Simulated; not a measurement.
Method: DFT PBE, scalar-relativistic, plane waves, PAW. Cutoff 420 eV, Γ-centred meshes of about 0.25 Å⁻¹ or finer for metals and 0.3 Å⁻¹ for insulators (2π included), Gaussian smearing. No spin polarisation.

Temperature and zero-point effects are left out.

Compare these two cells of YTl4P, each relaxed at this level.

A.

```
Y Tl P
1.0
     6.59454    0.00000    0.00000
    -3.29727    5.71104    0.00000
     0.00000    0.00000    5.45075
Y Tl P
1 4 1
Direct
  0.00000 0.00000 0.00000
  0.50392 0.49608 0.00000
  0.50392 0.00784 0.00000
  0.99216 0.49608 0.00000
  0.33333 0.66667 0.50000
  0.00000 0.00000 0.50000
```

B.

```
Y Tl P
1.0
     3.08134    1.77901    5.02979
    -3.08134    1.77901    5.02979
     0.00000   -3.55802    5.02979
Y Tl P
1 4 1
Direct
  0.99246 0.99246 0.99246
  0.62404 0.12658 0.62404
  0.12658 0.62404 0.62404
  0.62404 0.62404 0.12658
  0.24886 0.24886 0.24886
  0.63403 0.63403 0.63403
```

Problem. Which would you expect to be lower, and how large is the difference?

Solution. A is lower, by 19 meV/atom. A has space group P-6m2 (No. 187), 34.2 Å³/atom and no gap on its mesh; B has space group R3m (No. 160), 27.6 Å³/atom and no gap. Counting Tl or Y atoms around P (for each partner element, those within 1.25 times its shortest distance or 1.15 times the sum of covalent radii, where it is the nearest in units of that sum or under 1.3; a plus sign parts groups by distance over the sum of covalent radii; the shortest distance is added where it exceeds 1.18 times the sum of covalent radii), A has P 2 and B has P 9+3 from 3.0 Å. The lower one is the more open, so pressure narrows the difference. Even the lower one lies +0.07 eV/atom against the reference forms of the elements (uncorrected), so neither is stable at this level. In A, Y is surrounded by 2 P at 2.73 Å and 6 Tl at 3.30 Å; Tl on a site of symmetry mm2 is surrounded by 6 Tl at 3.22–3.37 Å and 2 Y at 3.30 Å; P has 2 Y at 2.73 Å and 3 Tl at 3.81 Å; 1 more site not described. In B, around Y lie 13 Tl at 3.52–3.87 Å and 3 P at 3.58 Å; Tl on a site of symmetry m has 1 P at 2.97 Å, 4 Tl at 3.07–3.10 Å, 1 P at 3.19 Å, 3 Y at 3.52–3.67 Å and 3 Tl at 3.60–3.62 Å; around P lie 3 Tl at 2.97 Å, 3 Tl at 3.19 Å, 3 Y at 3.58 Å and 3 Tl at 3.64 Å; 1 more site not described. Both come from trial cells of a structure search, whose lowest cell (P1, 28.6 Å³/atom) lies 269 meV/atom below the lower of the two.

For metals, differences of a few meV/atom aren't resolved. These runs have no spin–orbit coupling, which can matter for Tl. Cells relaxed within their symmetry can be saddle points. Some types were kept out of the candidates beforehand, so the set may lack a known form.

Time and hardware: 3 of the runs behind this (PBE cell relaxation; inputs of 6 atoms) needed 2.9 to 4.6 min of wall time each, on 1 to 4 threads of Intel Xeon at 2.7 GHz. Launch command of the longest: `dft run input.yaml --threads 4 --pin off --max-ram 10240MiB --backend cpu --events-out ev --progress --plain --runs-dir out`. The hosts were shared, so the times are rough. The program was a development build.
